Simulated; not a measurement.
# A decomposition energy, worked out: In2SbAs

Computed with DFT PBE, scalar-relativistic, plane waves, PAW. Settings: cutoff 420 eV, Γ-centred meshes spaced at most about 0.3 Å⁻¹, and about 0.25 Å⁻¹ or finer for metals (2π included), Gaussian smearing. No spin polarisation.

Formation energies are uncorrected and refer to the elements' standard structures at the same level.

These are static total energies at zero pressure. These runs have no spin–orbit coupling, which can matter for Sb. The reference form of As is held partly by dispersion forces, which this level lacks.

A trial structure of In2SbAs (reached from: As/Sb ordered on a cell of InSb; relaxed: space group Amm2 (No. 38), a = 6.067 Å, b = 5.951 Å, c = 6.137 Å) has a formation energy of 0.055 eV/atom. At its composition the lowest mixture among the elements and 9 reference phases computed alike (others may be missing) consists of these:

```csv
phase,source,ΔE_f (eV/atom)
InAs (F-43m),Materials Project,-0.244
InSb (F-43m),COD,-0.128
```

Q: Write the balanced decomposition and find its energy per atom, per formula unit and per mole of formula units.

A: Balancing In, Sb and As gives In2SbAs → InAs + InSb. The left side holds 4 atoms, and the products take 2/4 (InAs) and 2/4 (InSb) of them. The mixture therefore lies at 2/4 × (-0.244) + 2/4 × (-0.128) = -0.186 eV/atom. The reaction energy is -0.186 − (0.055) = -0.241 eV/atom. Times 4 atoms that is -0.964 eV per In2SbAs, and times 96.485 it is -93 kJ per mole of In2SbAs. Decomposition is downhill, so the trial structure is unstable against this mixture.
